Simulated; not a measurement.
An input:

```yaml
crystal:
  lattice:
    - [0.0, 2.0024352018, 2.0024352018]
    - [2.0024352018, 0.0, 2.0024352018]
    - [2.0024352018, 2.0024352018, 0.0]
  atoms:
    - { symbol: Ti, position: [0.0, 0.0, 0.0] }
hamiltonian:
  xc: lda
  pseudopotentials:
    kind: paw_fr
    paw:
      Ti: "pseudopotentials/Ti.paw"
basis:
  ecutwfc: 420
  fft_grid_basis: typed
kpoints:
  mp_grid: { grid: [13, 13, 13], shift: [0, 0, 0] }
magnetization:
  noncollinear: true
  spin_orbit: true
scf:
  occupations: { method: fermi_dirac, width: 0.1 }
```

Terminal output

```
Warning: the record states the generating functional pbe (its physics header spells it `PBE`), which answers neither for hamiltonian.xc's functional nor for the lda family's — results may be inconsistent (PPs are generated against a specific XC)
Engine: dft, aarch64-unknown-linux-gnu
Pseudopotentials: kind: paw_fr
Pseudopotential: Ti, paw_fr, valence charge 12, recommended cutoff 420 eV (normal) 
Functional definition: SPW92
  exchange = slater_x
  correlation = pw_c
non-collinear run that drives no moment, with spin-orbit: no starting moment large enough to seed its density (crystal.atoms[].spin), no starting occupations that ask for one, no magnetisation constraint and no magnetic field, so the semilocal B_xc is pinned to zero
Crystal: 1 atoms, lattice volume = 16.059 Å³
Basis set: ecut = 420 eV, 331 PW (Γ)
Bands: 20, of which v1, the nominal top of the filled ones, is band 12 counted from 1 (11 counted from 0)
Symmetry: 48 space group operations + 48 with time reversal
Magnetic group: BNS 225.117 (UNI 1619), of the structure as read, at distance tolerance 2.5e-5 Å
k-points: 84 of 2197
Projection manifold: j_resolved (fully-relativistic pseudo-atomic orbitals)
Non-local potential: Ti, projectors of the file, l = 0: 3, l = 1: 4, l = 2: 6, l = 3: 2
PAW form: soft (Blöchl's): semilocal exchange-correlation on the pseudo side does not see the compensation charge
PAW frozen core: Ti, regenerated for the run's functional, and the local potential with it (the file was generated under x = pbe(κ = 0.804, μ = 0.2195149727645171), c = pbe(β = 0.06672455060314922))
PAW one-centre angular grid: Ti, 590 points (default); XC on 64 Gauss nodes
Initial density: superposition of atomic densities (chi_scale 0.1, normalization cell)
Initial wavefunctions: pseudopotential atomic-orbital guess
Functional: x = slater, c = lda
SCF iter   1: F=—  HF=-2450.516816 eV  |F-HF|=—  |Δ(HF+E_count)|=         —  Δρ=5.57e-2  dr2=4.93e-1  dr2_m=0.00e0 (ungated)  ethr=3.10e-3  |M|=0.00e0 ∫|m|=0.00e0 μB  |m|>n=0.0e0 m-floor=0.0e0 τ_xc=0.0e0  β_m=0.30  ⟨swp⟩=7.4  Hψ=4753  notcnv=0
SCF iter   2: F=—  HF=-2450.355324 eV  |F-HF|=—  |Δ(HF+E_count)|=   1.61e-1  Δρ=1.84e-2  dr2=4.82e-2  dr2_m=0.00e0 (ungated)  ethr=3.10e-3  |M|=0.00e0 ∫|m|=0.00e0 μB  |m|>n=0.0e0 m-floor=0.0e0 τ_xc=0.0e0  β_m=0.36  ⟨swp⟩=3.0  Hψ=1732  notcnv=0  defer=38
SCF iter   3: F=—  HF=-2450.341980 eV  |F-HF|=—  |Δ(HF+E_count)|=   1.33e-2  Δρ=6.60e-3  dr2=2.27e-3  dr2_m=0.00e0 (ungated)  ethr=4.01e-4  |M|=0.00e0 ∫|m|=0.00e0 μB  |m|>n=0.0e0 m-floor=0.0e0 τ_xc=0.0e0  β_m=0.64  ⟨swp⟩=2.7  Hψ=1489  notcnv=0  defer=38
SCF iter   4: F=—  HF=-2450.341945 eV  |F-HF|=—  |Δ(HF+E_count)|=   3.50e-5  Δρ=9.04e-4  dr2=9.70e-5  dr2_m=0.00e0 (ungated)  ethr=1.89e-5  |M|=0.00e0 ∫|m|=0.00e0 μB  |m|>n=0.0e0 m-floor=0.0e0 τ_xc=0.0e0  β_m=0.82  ⟨swp⟩=2.0  Hψ=1558  notcnv=0  defer=38
SCF iter   5: F=—  HF=-2450.341914 eV  |F-HF|=—  |Δ(HF+E_count)|=   3.13e-5  Δρ=1.92e-4  dr2=5.22e-6  dr2_m=0.00e0 (ungated)  ethr=8.08e-7  |M|=0.00e0 ∫|m|=0.00e0 μB  |m|>n=0.0e0 m-floor=0.0e0 τ_xc=0.0e0  β_m=0.86  ⟨swp⟩=2.0  Hψ=1343  notcnv=0  defer=38
SCF iter   6: F=—  HF=-2450.341913 eV  |F-HF|=—  |Δ(HF+E_count)|=   1.37e-6  Δρ=2.81e-5  dr2=1.14e-7  dr2_m=0.00e0 (ungated)  ethr=4.35e-8  |M|=0.00e0 ∫|m|=0.00e0 μB  |m|>n=0.0e0 m-floor=0.0e0 τ_xc=0.0e0  β_m=0.88  ⟨swp⟩=2.8  Hψ=1330  notcnv=0  defer=38
SCF iter   7: F=-2450.341913 eV  HF=-2450.341913 eV  |F-HF|=2.36e-10  |Δ(HF+E_count)|=   2.96e-8  Δρ=1.66e-6  dr2=3.73e-10  dr2_m=0.00e0 (ungated)  ethr=8.33e-10  |M|=0.00e0 ∫|m|=0.00e0 μB  |m|>n=0.0e0 m-floor=0.0e0 τ_xc=0.0e0  ⟨swp⟩=2.0  Hψ=1681  notcnv=0
SCF 1 converged in 7 iterations: F = -2450.341913 eV  dr2 = 3.73e-10
SCF converged after 7 iterations
Magnetization: |M| = 0.0000 μB,  M = (+0.0000, +0.0000, +0.0000) μB
Absolute magnetization: 0.0000 μB (∫|m|)
  site 0: m = (+0.0000, +0.0000, +0.0000) μB, |m| = 0.0000 μB  (R = 1.17 Å)
Free energy (F): -2450.341913 eV
Harris-Foulkes:  -2450.341913 eV  (|F-HF|=2.36e-10)
Internal energy: -2450.290648 eV  (E = F + TS)
E sigma→0 (E₀):  -2450.316280 eV
Entropy (-TS):   -0.051265 eV (-51.265 meV/atom)
Fermi energy:    14.229986 eV
--- Per-component energies (eV) ---
  E_band       = -141.881369
  E_kinetic    = 274.401974
  E_local      = -773.695373  (includes V_loc(G=0)·N_el)
  E_nonlocal   = 12.393919
  E_hartree    = 319.815673
  E_xc         = -97.170014
  E_vxc        = -122.308214  (∫ρ·V_xc dr)
  E_paw        = -999.442111  (= ΣΔE_a)
  E_vpaw       = -172.304429  (= ΣTr[D̂ρ^β])
  E_aug_tail   = 0.000108  (compensation charges beyond the density's cutoff)
  E_ewald      = -1186.921795
  E_core_change = 0.326972  (= ΣΔE_core)
  E_smearing   = -0.051265  (= −TS)
  E_closure    = 0.000000  (closes the sum)
  Σ components = -2450.341913   (vs F -2450.341913, Δ=0.00e0)
```

Timing: the run behind this took 2 s of wall time on 2 threads of Arm Neoverse V1. The host was shared, and the program was a development build.
